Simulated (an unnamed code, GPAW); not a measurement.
# Geometry or basis: what sets the conductance of butane-1,4-dithiol between two Pt chains

Wanted: T(E) of butane-1,4-dithiol between two Pt chains at a relaxed geometry in two programs, beside the unrelaxed structure.

Calculated with GPAW 26.7.0 and the unnamed code; unnamed-code plane waves; relaxation of the junction with the lead ends held, in the first sound run; inputs show where later runs differ.

### Step 1. Set-up

The cell holds 30 atoms: 16 Pt, 2 S, 8 H and 4 C. Cell: a = 10.994 Å, b = 9.381 Å, c = 44.960 Å, α = 90.0°, β = 90.0°, γ = 90.0°. Regions: left lead, 8 atoms (8 Pt); channel, 14 atoms (2 S, 8 H and 4 C); right lead, 8 atoms (8 Pt). Vacuum lies along a and b. The structure is stacked along c, and the current runs across the ab planes.

### Step 2. Relaxing the atoms

Transmission follows bond lengths closely, so the atoms between the held lead ends are relaxed first, from a slightly shaken start that lets symmetry break.

Input file input.yaml:

```yaml
crystal:
  lattice:
    - [10.9936086845, 0.0, 0.0]
    - [0.0, 9.3807218655, 0.0]
    - [0.0, 0.0, 44.9595903465]
  atoms:
    - { symbol: Pt, position: [0.5, 0.5, 0.0266906347] }
    - { symbol: Pt, position: [0.5, 0.5, 0.080071904] }
    - { symbol: Pt, position: [0.5, 0.5, 0.1334531733] }
    - { symbol: Pt, position: [0.5, 0.5, 0.1868344426] }
    - { symbol: Pt, position: [0.5, 0.5, 0.2402157119] }
    - { symbol: Pt, position: [0.5, 0.5, 0.2935969812] }
    - { symbol: Pt, position: [0.5042969725, 0.502377056, 0.3463310768] }
    - { symbol: Pt, position: [0.4994214699, 0.4990830239, 0.4019358813] }
    - { symbol: S, position: [0.3528693563, 0.4204587542, 0.4347329501] }
    - { symbol: H, position: [0.3761184882, 0.6224616524, 0.4661143922] }
    - { symbol: C, position: [0.3751831973, 0.507799803, 0.4703890941] }
    - { symbol: H, position: [0.5708996477, 0.4913058036, 0.4718905774] }
    - { symbol: H, position: [0.2953862854, 0.4811841095, 0.4843114555] }
    - { symbol: C, position: [0.4875661974, 0.4631282156, 0.4846753769] }
    - { symbol: H, position: [0.490069447, 0.3414074911, 0.4885051491] }
    - { symbol: H, position: [0.5090773822, 0.6518552446, 0.5107378818] }
    - { symbol: C, position: [0.506376621, 0.5373743663, 0.5142015346] }
    - { symbol: H, position: [0.7029161466, 0.5147782657, 0.5158786341] }
    - { symbol: H, position: [0.4348159534, 0.5131673025, 0.5306444663] }
    - { symbol: C, position: [0.6242662483, 0.4889181556, 0.5298560844] }
    - { symbol: H, position: [0.6269027631, 0.3787267395, 0.5344057001] }
    - { symbol: S, position: [0.6436944244, 0.5867748844, 0.5652897908] }
    - { symbol: Pt, position: [0.501910453, 0.5014347706, 0.5998084403] }
    - { symbol: Pt, position: [0.500603356, 0.4976885696, 0.6533827586] }
    - { symbol: Pt, position: [0.5, 0.5, 0.7064030188] }
    - { symbol: Pt, position: [0.5, 0.5, 0.7597842881] }
    - { symbol: Pt, position: [0.5, 0.5, 0.8131655574] }
    - { symbol: Pt, position: [0.5, 0.5, 0.8665468267] }
    - { symbol: Pt, position: [0.5, 0.5, 0.919928096] }
    - { symbol: Pt, position: [0.5, 0.5, 0.9733093653] }
kpoints:
  mp_grid: { grid: [1, 1, 2] }
hamiltonian:
  xc: pbe
scf:
  occupations: { method: fermi_dirac, width: 0.1 }
relax:
  f_tol: 0.03
  max_steps: 80
  constraints: [{ sites: [0, 1, 2, 3, 4, 5, 24, 25, 26, 27, 28, 29] }]
```

Launch:

```console
> dft run input.yaml --threads 4 --pin off --max-ram 8192MiB --backend cpu --events-out ev --progress --plain --runs-dir out
```

Numbers of over 12 decimals in the logs are rounded to 6 here.

What it wrote:

```text
Engine: dft, aarch64-unknown-linux-gnu
Pseudopotentials: kind: paw
Pseudopotential: Pt, paw, valence charge 18, recommended cutoff 420 eV (normal), Pt.paw
Pseudopotential: S, paw, valence charge 6, recommended cutoff 420 eV (normal), S.paw
Pseudopotential: H, paw, valence charge 1, recommended cutoff 420 eV (normal), H.paw
Pseudopotential: C, paw, valence charge 4, recommended cutoff 420 eV (normal), C.paw
Functional definition: PBE
  parameter kappa = 0.804
  parameter beta = 0.066725
  exchange = pbe_x(kappa = kappa, mu = beta*pi^2/3)
  correlation = pbe_c(beta = beta)
Crystal: 30 atoms, lattice volume = 4636.592 Å³
Basis set: ecut = 420 eV, 90725 PW (Γ), exchange–correlation on 150×128×640 points (8 copies of the dense FFT grid, shifted against one another)
Bands: 195, of which v1, the nominal top of the filled ones, is band 162 counted from 1 (161 counted from 0)
Symmetry: 1 space group operations
Space group: P1 (ITA 1), of the structure as read, at distance tolerance 1.7e-4 Å
k-points: 2
Non-local potential: Pt, projectors of the file, l = 0: 3, l = 1: 2, l = 2: 2, l = 3: 1
Non-local potential: S, projectors of the file, l = 0: 2, l = 1: 2, l = 2: 2
Non-local potential: H, projectors of the file, l = 0: 2, l = 1: 1
Non-local potential: C, projectors of the file, l = 0: 2, l = 1: 2, l = 2: 1
PAW form: soft (Blöchl's): semilocal exchange-correlation on the pseudo side does not see the compensation charge
PAW one-centre angular grid: Pt, 590 points (default); XC on 64 Gauss nodes
PAW one-centre angular grid: S, 110 points (default); XC on 64 Gauss nodes
PAW one-centre angular grid: H, 110 points (default); XC on 64 Gauss nodes
PAW one-centre angular grid: C, 110 points (default); XC on 64 Gauss nodes
Initial density: superposition of atomic densities (neutral atoms: chi_scale 0, normalization atom), corrected by the library's trained network
Initial wavefunctions: pseudopotential atomic-orbital guess
Functional: x = pbe(κ = 0.804, μ = 0.219515), c = pbe(β = 0.066725)
SCF iter   1: F=—  HF=-203264.198047 eV  |F-HF|=—  |Δ(HF+E_count)|=         —  Δρ=1.16e-2  dr2=7.31e1  ethr=1.77e-3  ⟨swp⟩=7.0  Hψ=1553  notcnv=0  defer=22
preconditioner: auto → LDOS  [metal: Δε(μ)=0.025 eV  Ē_g=5.647 eV  σ=0.100 eV  W_gap=0.06  n_scr=402 (ndim 8)  ℏωp=7.6 eV  f_vac=0.798  D(μ)=34.22/eV (n_scr^D=122)  β→1.0]
SCF iter   2: F=—  HF=-203263.003329 eV  |F-HF|=—  |Δ(HF+E_count)|=    1.19e0  Δρ=5.80e-3  dr2=2.46e0  ethr=1.77e-3  ⟨swp⟩=3.0  Hψ=480  notcnv=0  defer=25
SCF iter   3: F=—  HF=-203263.110962 eV  |F-HF|=—  |Δ(HF+E_count)|=   1.08e-1  Δρ=1.71e-3  dr2=9.37e-2  ethr=7.60e-4  ⟨swp⟩=2.0  Hψ=640  notcnv=0  defer=25
SCF iter   4: F=—  HF=-203263.101043 eV  |F-HF|=—  |Δ(HF+E_count)|=   9.92e-3  Δρ=4.09e-4  dr2=1.59e-2  ethr=2.89e-5  ⟨swp⟩=2.0  Hψ=665  notcnv=0  defer=25
SCF iter   5: F=—  HF=-203263.106211 eV  |F-HF|=—  |Δ(HF+E_count)|=   5.17e-3  Δρ=1.59e-4  dr2=2.35e-3  ethr=4.91e-6  ⟨swp⟩=2.0  Hψ=506  notcnv=0  defer=25
SCF iter   6: F=—  HF=-203263.107130 eV  |F-HF|=—  |Δ(HF+E_count)|=   9.19e-4  Δρ=5.80e-5  dr2=3.77e-4  ethr=7.25e-7  ⟨swp⟩=2.0  Hψ=549  notcnv=0  defer=25
SCF iter   7: F=—  HF=-203263.107180 eV  |F-HF|=—  |Δ(HF+E_count)|=   4.99e-5  Δρ=3.06e-5  dr2=1.11e-4  ethr=1.16e-7  ⟨swp⟩=2.0  Hψ=449  notcnv=0  defer=25
SCF iter   8: F=-203263.107199 eV  HF=-203263.107198 eV  |F-HF|=1.42e-6  |Δ(HF+E_count)|=   1.82e-5  Δρ=1.41e-5  dr2=2.03e-5  ethr=6.94e-9  ⟨swp⟩=3.0  Hψ=1249  notcnv=0
smearing: bands 161 to 162 share 2.250 electrons (they would hold 2.000 with every lower band full and every higher one empty; bands counted from 0; each is filled to between 0.5433 and 0.5870 of a full level; at each k-point the levels lie within 1.7e-2 eV, against a smearing width of 0.1000 eV). The entropy term TS of this state is 1.0759 eV
SCF 1 converged in 8 iterations: F = -203263.107199 eV  dr2 = 2.03e-5
  greatest PAW one-centre occupation: 1.000 electrons in one spin orbital (limit 2), on the Pt atom at site 23 (counted from 0), in its partial waves of l = 0
relax step   1: F+E_penalty+E_count = -203263.10719911 eV  Δ(F+E_penalty+E_count) = +0.000e0 eV  max|allowed force component| = 2.207e0 eV/Å  Δτ_max = 0.0000 Å  (8 SCF iters, dr2 threshold 2.25e-5 eV, accepted)
Initial density: handed on by an earlier stage of this run
Initial wavefunctions: those handed on with the density
iter 1 solved again at ethr=8.65e-4 eV; its pass at ethr=3.10e-3 eV (dr2=2.80e0 eV) is discarded
SCF iter   1: F=—  HF=-203263.967489 eV  |F-HF|=—  |Δ(HF+E_count)|=         —  Δρ=6.43e-3  dr2=2.82e0  ethr=8.65e-4  ⟨swp⟩=1.0  Hψ=1330  notcnv=0  defer=28
preconditioner: auto → LDOS  [metal: Δε(μ)=0.002 eV  Ē_g=5.650 eV  σ=0.100 eV  W_gap=0.00  n_scr=402 (ndim 8)  ℏωp=7.6 eV  f_vac=0.802  D(μ)=31.60/eV (n_scr^D=102)  β→1.0]
SCF iter   2: F=—  HF=-203263.838329 eV  |F-HF|=—  |Δ(HF+E_count)|=   1.29e-1  Δρ=2.53e-3  dr2=4.21e-1  ethr=8.65e-4  ⟨swp⟩=2.0  Hψ=596  notcnv=0  defer=28
SCF iter   3: F=—  HF=-203263.777861 eV  |F-HF|=—  |Δ(HF+E_count)|=   6.05e-2  Δρ=1.09e-3  dr2=9.18e-2  ethr=1.30e-4  ⟨swp⟩=2.0  Hψ=658  notcnv=0  defer=28
SCF iter   4: F=—  HF=-203263.762370 eV  |F-HF|=—  |Δ(HF+E_count)|=   1.55e-2  Δρ=2.65e-4  dr2=5.12e-3  ethr=2.83e-5  ⟨swp⟩=2.0  Hψ=582  notcnv=0  defer=28
SCF iter   5: F=—  HF=-203263.762316 eV  |F-HF|=—  |Δ(HF+E_count)|=   5.44e-5  Δρ=1.08e-4  dr2=1.33e-3  ethr=1.58e-6  ⟨swp⟩=2.0  Hψ=562  notcnv=0  defer=28
SCF iter   6: F=—  HF=-203263.762607 eV  |F-HF|=—  |Δ(HF+E_count)|=   2.91e-4  Δρ=5.37e-5  dr2=3.47e-4  ethr=4.11e-7  ⟨swp⟩=2.0  Hψ=446  notcnv=0  defer=28
SCF iter   7: F=—  HF=-203263.762750 eV  |F-HF|=—  |Δ(HF+E_count)|=   1.43e-4  Δρ=2.27e-5  dr2=5.33e-5  ethr=1.07e-7  ⟨swp⟩=1.0  Hψ=362  notcnv=0  defer=28
SCF iter   8: F=-203263.762783 eV  HF=-203263.762778 eV  |F-HF|=5.12e-6  |Δ(HF+E_count)|=   2.75e-5  Δρ=1.16e-5  dr2=1.30e-5  ethr=1.64e-8  ⟨swp⟩=4.0  Hψ=1023  notcnv=0
smearing: bands 161 to 162 share 2.124 electrons (they would hold 2.000 with every lower band full and every higher one empty; bands counted from 0; each is filled to between 0.5130 and 0.5457 of a full level; at each k-point the levels lie within 1.2e-2 eV, against a smearing width of 0.1000 eV). The entropy term TS of this state is 1.0406 eV
SCF 2 converged in 8 iterations: F = -203263.762783 eV  dr2 = 1.30e-5
  greatest PAW one-centre occupation: 1.000 electrons in one spin orbital (limit 2), on the Pt atom at site 6 (counted from 0), in its partial waves of l = 0
[...]
relax step  18: F+E_penalty+E_count = -203265.08766007 eV  Δ(F+E_penalty+E_count) = -4.933e-3 eV  max|allowed force component| = 4.672e-2 eV/Å  Δτ_max = 0.1329 Å  (8 SCF iters, dr2 threshold 3.44e-6 eV, accepted)
relax step  19: F+E_penalty+E_count = -203265.09125345 eV  Δ(F+E_penalty+E_count) = -3.593e-3 eV  max|allowed force component| = 8.421e-2 eV/Å  Δτ_max = 0.1945 Å  (11 SCF iters, accepted)
relax step  20: F+E_penalty+E_count = -203265.09257259 eV  Δ(F+E_penalty+E_count) = -1.319e-3 eV  max|allowed force component| = 1.130e-1 eV/Å  Δτ_max = 0.1218 Å  (8 SCF iters, dr2 threshold 2.07e-6 eV, accepted)
relax step  21: F+E_penalty+E_count = -203265.09632159 eV  Δ(F+E_penalty+E_count) = -3.749e-3 eV  max|allowed force component| = 7.152e-2 eV/Å  Δτ_max = 0.0424 Å  (6 SCF iters, dr2 threshold 1.28e-5 eV, accepted)
relax step  22: F+E_penalty+E_count = -203265.09832768 eV  Δ(F+E_penalty+E_count) = -2.006e-3 eV  max|allowed force component| = 1.919e-2 eV/Å  Δτ_max = 0.0738 Å  (8 SCF iters, dr2 threshold 2.05e-6 eV, accepted)
relax step  23: F+E_penalty+E_count = -203265.09832813 eV  Δ(F+E_penalty+E_count) = -4.476e-7 eV  max|allowed force component| = 1.918e-2 eV/Å  Δτ_max = 0.0000 Å  (4 SCF iters, accepted)
SCF iter   1: F=—  HF=-203265.108756 eV  |F-HF|=—  |Δ(HF+E_count)|=         —  Δρ=1.09e-3  dr2=4.44e-2  ethr=1.82e-4  ⟨swp⟩=4.0  Hψ=812  notcnv=0  defer=18
preconditioner: auto → LDOS  [metal: Δε(μ)=0.122 eV  Ē_g=5.650 eV  σ=0.100 eV  W_gap=0.29  n_scr=402 (ndim 8)  ℏωp=7.6 eV  f_vac=0.802  D(μ)=31.49/eV (n_scr^D=102)  β→1.0]
SCF iter   2: F=—  HF=-203265.107547 eV  |F-HF|=—  |Δ(HF+E_count)|=   1.21e-3  Δρ=6.46e-4  dr2=3.40e-2  ethr=1.37e-5  ⟨swp⟩=2.0  Hψ=742  notcnv=0  defer=18
SCF iter   3: F=—  HF=-203265.098991 eV  |F-HF|=—  |Δ(HF+E_count)|=   8.56e-3  Δρ=1.28e-4  dr2=1.27e-3  ethr=1.05e-5  ⟨swp⟩=2.0  Hψ=634  notcnv=0  defer=18
SCF iter   4: F=—  HF=-203265.098954 eV  |F-HF|=—  |Δ(HF+E_count)|=   3.76e-5  Δρ=3.64e-5  dr2=1.17e-4  ethr=3.91e-7  ⟨swp⟩=2.0  Hψ=576  notcnv=0  defer=18
SCF iter   5: F=—  HF=-203265.099026 eV  |F-HF|=—  |Δ(HF+E_count)|=   7.26e-5  Δρ=1.46e-5  dr2=2.00e-5  ethr=3.60e-8  ⟨swp⟩=2.0  Hψ=555  notcnv=0  defer=18
SCF iter   6: F=—  HF=-203265.098718 eV  |F-HF|=—  |Δ(HF+E_count)|=   3.08e-4  Δρ=7.05e-6  dr2=4.74e-6  ethr=6.18e-9  ⟨swp⟩=2.0  Hψ=528  notcnv=0  defer=18
SCF iter   7: F=—  HF=-203265.098721 eV  |F-HF|=—  |Δ(HF+E_count)|=   3.00e-6  Δρ=3.93e-6  dr2=1.57e-6  ethr=1.46e-9  ⟨swp⟩=3.0  Hψ=549  notcnv=0  defer=18
SCF iter   8: F=—  HF=-203265.098721 eV  |F-HF|=—  |Δ(HF+E_count)|=   6.06e-7  Δρ=1.70e-6  dr2=2.65e-7  ethr=4.83e-10  ⟨swp⟩=2.0  Hψ=460  notcnv=0  defer=18
SCF iter   9: F=-203265.098722 eV  HF=-203265.098722 eV  |F-HF|=6.99e-8  |Δ(HF+E_count)|=   4.22e-7  Δρ=7.58e-7  dr2=4.07e-8  ethr=3.09e-11  ⟨swp⟩=4.0  Hψ=1243  notcnv=0
SCF 24 converged in 9 iterations: F = -203265.098722 eV  dr2 = 4.07e-8
relax step  24: F+E_penalty+E_count = -203265.09872196 eV  Δ(F+E_penalty+E_count) = -3.938e-4 eV  max|allowed force component| = 1.209e-2 eV/Å  Δτ_max = 0.0560 Å  (9 SCF iters, accepted)
SCF converged after 9 iterations
Free energy (F): -203265.098722 eV
Harris-Foulkes:  -203265.098722 eV  (|F-HF|=6.99e-8)
Internal energy: -203264.036125 eV  (E = F + TS)
E sigma→0 (E₀):  -203264.567423 eV
Entropy (-TS):   -1.062597 eV (-35.420 meV/atom)
Fermi energy:    -4.094613 eV
--- Per-component energies (eV) ---
  E_band       = -9945.671594
  E_kinetic    = 10862.162869
  E_local      = -111067.946304  (includes V_loc(G=0)·N_el)
  E_nonlocal   = 3407.263671
  E_hartree    = 48417.252923
  E_xc         = -4598.497915
  E_vxc        = -5280.265268  (∫ρ·V_xc dr)
  E_paw        = -152885.968454  (= ΣΔE_a)
  E_vpaw       = -4701.379191  (= ΣTr[D̂ρ^β])
  E_aug_tail   = -0.007863  (compensation charges beyond the density's cutoff)
  E_ewald      = 2601.704947
  E_smearing   = -1.062597  (= −TS)
  E_closure    = -0.000000  (closes the sum)
  Σ components = -203265.098722   (vs F -203265.098722, Δ=0.00e0)
--- Forces (eV/Å), atoms counted from 1 ---
  atom   1  Pt     0.01867689     0.03100849    -0.01264622
  atom   2  Pt     0.04989446     0.07350084    -0.02702397
  atom   3  Pt    -0.00866209    -0.00106981     0.02116060
  atom   4  Pt    -0.04577278    -0.06002964     0.08826052
  atom   5  Pt    -0.11614813    -0.18594668    -0.04787575
  atom   6  Pt     0.15089571     0.21418433    -0.40639387
  atom   7  Pt     0.00919658     0.00607564    -0.00479568
  atom   8  Pt    -0.00153006    -0.00313589    -0.01064165
  atom   9  S     -0.00162434     0.01041672    -0.00143333
  atom  10  H      0.00239364    -0.00033829    -0.00136795
  atom  11  C      0.00290781    -0.01209345     0.00785774
  atom  12  H      0.00841531    -0.00093595     0.00219405
  atom  13  H     -0.00290634     0.00087597    -0.00118531
  atom  14  C     -0.00725121     0.01054110    -0.01029605
  atom  15  H     -0.00384002    -0.00406177     0.00138534
  atom  16  H      0.00362185     0.00359576    -0.00107156
  atom  17  C      0.00723221    -0.00900343     0.01187235
  atom  18  H      0.00246292    -0.00129388     0.00142427
  atom  19  H     -0.00816234     0.00097817    -0.00212593
  atom  20  C     -0.00282997     0.01203505    -0.00502936
  atom  21  H     -0.00210061     0.00000538     0.00164505
  atom  22  S     -0.00040594    -0.00948192     0.00286300
  atom  23  Pt     0.00408328     0.00243629     0.00480817
  atom  24  Pt    -0.01007180    -0.00759234     0.00427879
  atom  25  Pt    -0.15012661    -0.21329390     0.40580673
  atom  26  Pt     0.11596627     0.18602439     0.04827937
  atom  27  Pt     0.04566810     0.06017252    -0.08846019
  atom  28  Pt     0.00859688     0.00101925    -0.02117925
  atom  29  Pt    -0.05000866    -0.07353266     0.02701237
  atom  30  Pt    -0.01854018    -0.03102666     0.01266702
  max |Σ_I F_I| component: 3.36e-5 eV/Å
--- Relaxed structure (24 steps of the walk, 24 accepted, 0 SCFs on fresh bases) ---
  F+E_penalty+E_count = -203265.09872196 eV   max|allowed force component| = 1.209e-2 eV/Å
  atoms:
    - { symbol: Pt, position: [0.500000, 0.5, 0.026691] }
    - { symbol: Pt, position: [0.500000, 0.5, 0.080072] }
    - { symbol: Pt, position: [0.500000, 0.5, 0.133453] }
    - { symbol: Pt, position: [0.500000, 0.5, 0.1868344426] }
    - { symbol: Pt, position: [0.500000, 0.5, 0.2402157119] }
    - { symbol: Pt, position: [0.500000, 0.5, 0.293597] }
    - { symbol: Pt, position: [0.435772, 0.382237, 0.337816] }
    - { symbol: Pt, position: [0.537591, 0.415042, 0.384643] }
    - { symbol: S, position: [0.512470, 0.347546, 0.429945] }
    - { symbol: H, position: [0.537766, 0.587797, 0.450201] }
    - { symbol: C, position: [0.482832, 0.494945, 0.456429] }
    - { symbol: H, position: [0.608766, 0.410331, 0.489041] }
    - { symbol: H, position: [0.386245, 0.523490, 0.454339] }
    - { symbol: C, position: [0.512620, 0.442677, 0.488046] }
    - { symbol: H, position: [0.458605, 0.346646, 0.492907] }
    - { symbol: H, position: [0.541799, 0.653110, 0.507073] }
    - { symbol: C, position: [0.487778, 0.557085, 0.511939] }
    - { symbol: H, position: [0.614125, 0.476036, 0.545624] }
    - { symbol: H, position: [0.391634, 0.589442, 0.510946] }
    - { symbol: C, position: [0.517583, 0.504830, 0.543556] }
    - { symbol: H, position: [0.462486, 0.412152, 0.549810] }
    - { symbol: S, position: [0.488407, 0.652410, 0.570033] }
    - { symbol: Pt, position: [0.462720, 0.585341, 0.615352] }
    - { symbol: Pt, position: [0.564240, 0.618071, 0.662218] }
    - { symbol: Pt, position: [0.500000, 0.5, 0.7064030188] }
    - { symbol: Pt, position: [0.500000, 0.5, 0.759784] }
    - { symbol: Pt, position: [0.500000, 0.5, 0.813166] }
    - { symbol: Pt, position: [0.500000, 0.5, 0.866547] }
    - { symbol: Pt, position: [0.500000, 0.5, 0.919928] }
    - { symbol: Pt, position: [0.500000, 0.5, 0.973309] }
```

Wall time 24 min (4 threads of Arm Neoverse N1, shared host); peak memory 5.1 GiB.

Step by step (22 of 24):

| step | energy less that of the first step (eV) | largest force component (eV/Å) |
| --- | --- | --- |
| 1 | 0.0000 | 2.2072 |
| 2 | -0.6556 | 0.9916 |
| 3 | -0.8811 | 0.3792 |
| 4 | -1.0462 | 0.3527 |
| 5 | -1.2005 | 0.3503 |
| 6 | -1.3576 | 0.2449 |
| 8 | -1.6902 | 0.1754 |
| 9 | -1.7960 | 0.1248 |
| 10 | -1.8604 | 0.1826 |
| 11 | -1.8936 | 0.2258 |
| 12 | -1.9064 | 0.2731 |
| 13 | -1.9360 | 0.2069 |
| 14 | -1.9534 | 0.1453 |
| 15 | -1.9642 | 0.0614 |
| 16 | -1.9709 | 0.1274 |
| 17 | -1.9755 | 0.0865 |
| 19 | -1.9841 | 0.0842 |
| 20 | -1.9854 | 0.1130 |
| 21 | -1.9891 | 0.0715 |
| 22 | -1.9911 | 0.0192 |
| 23 | -1.9911 | 0.0192 |
| 24 | -1.9915 | 0.0121 |

The atoms that moved most (Å):

```csv
atom,dx,dy,dz,length
H21,-1.808,0.314,0.693,1.961
H10,1.777,-0.325,-0.715,1.943
S9,1.755,-0.684,-0.215,1.895
S22,-1.707,0.616,0.213,1.827
H13,0.999,0.397,-1.348,1.724
H18,-0.976,-0.363,1.337,1.695
Pt7,-0.753,-1.127,-0.383,1.409
Pt24,0.700,1.129,0.397,1.387
```

The relaxed structure:

```cif
data_structure
_symmetry_space_group_name_H-M 'P 1'
_symmetry_Int_Tables_number 1
_cell_length_a 10.9936
_cell_length_b 9.3807
_cell_length_c 44.9596
_cell_angle_alpha 90.000
_cell_angle_beta 90.000
_cell_angle_gamma 90.000
_cell_volume 4636.59
loop_
_atom_site_label
_atom_site_type_symbol
_atom_site_fract_x
_atom_site_fract_y
_atom_site_fract_z
_atom_site_occupancy
Pt1 Pt 0.50000 0.50000 0.02669 1
Pt2 Pt 0.50000 0.50000 0.08007 1
Pt3 Pt 0.50000 0.50000 0.13345 1
Pt4 Pt 0.50000 0.50000 0.18683 1
Pt5 Pt 0.50000 0.50000 0.24022 1
Pt6 Pt 0.50000 0.50000 0.29360 1
Pt7 Pt 0.43577 0.38224 0.33782 1
Pt8 Pt 0.53759 0.41504 0.38464 1
S9 S 0.51247 0.34755 0.42995 1
H10 H 0.53777 0.58780 0.45020 1
C11 C 0.48283 0.49494 0.45643 1
H12 H 0.60877 0.41033 0.48904 1
H13 H 0.38625 0.52349 0.45434 1
C14 C 0.51262 0.44268 0.48805 1
H15 H 0.45860 0.34665 0.49291 1
H16 H 0.54180 0.65311 0.50707 1
C17 C 0.48778 0.55709 0.51194 1
H18 H 0.61413 0.47604 0.54562 1
H19 H 0.39163 0.58944 0.51095 1
C20 C 0.51758 0.50483 0.54356 1
H21 H 0.46249 0.41215 0.54981 1
S22 S 0.48841 0.65241 0.57003 1
Pt23 Pt 0.46272 0.58534 0.61535 1
Pt24 Pt 0.56424 0.61807 0.66222 1
Pt25 Pt 0.50000 0.50000 0.70640 1
Pt26 Pt 0.50000 0.50000 0.75978 1
Pt27 Pt 0.50000 0.50000 0.81317 1
Pt28 Pt 0.50000 0.50000 0.86655 1
Pt29 Pt 0.50000 0.50000 0.91993 1
Pt30 Pt 0.50000 0.50000 0.97331 1
```

Numbers from this step:

```yaml
free_energy: -203265.0987 eV
smearing_term_ts: 1.063 eV
symmetry_operations: 1
```

The relaxation lowered the energy of the cell by 1.99 eV.

(Part 1 of 4 ends here.)

[Logs are printed without paths, hosts, clocks, repeated set-up lines and the standing remarks that a program may print on its own settings, such as how far it seeks lower states.]

[Hosts, paths, dates, database ids (printed as entryN), source tags and the programs' standing remarks are cut or masked in the printed files.]
